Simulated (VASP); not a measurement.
The system is Te2Os.

```
Os Te
1.0
     0.00000    3.35547    3.35547
     3.35547    0.00000    3.35547
     3.35547    3.35547    0.00000
Os Te
1 2
Direct
  0.00000 0.00000 0.00000
  0.25000 0.25000 0.25000
  0.75000 0.75000 0.75000
```

The cell comes from a database or a generator and needn't be the stable form of this composition.

Base run:

```yaml
Program: VASP 6.6.1
Functional: BLYP
Potentials_or_basis: VASP PAW PBE potentials, release 64 (Os, Te)
Cutoff: 520 eV
k_mesh: 7 × 7 × 7
Occupations: fermi-dirac, width 0.05 eV
Spin: no spin polarisation
```

Its results: pressure -0.6 GPa.

Problem. The run is repeated on the same cell with these changes: functional from BLYP to SCAN. What comes out?

Solution. Pressure -12.4 GPa.

Caveats: the PAW data sets were made with another functional, which shifts forces and pressure a little.

Not every run made on this cell is shown here.

Wall-clock times with 3 atoms in the input: BLYP band structure, 2.3 min; SCAN band structure, 8.5 min. They ran on one MPI rank of AMD EPYC 7R13 (Zen 3). Each time covers all that its run computed. The hosts were shared with other jobs, which can slow a run.
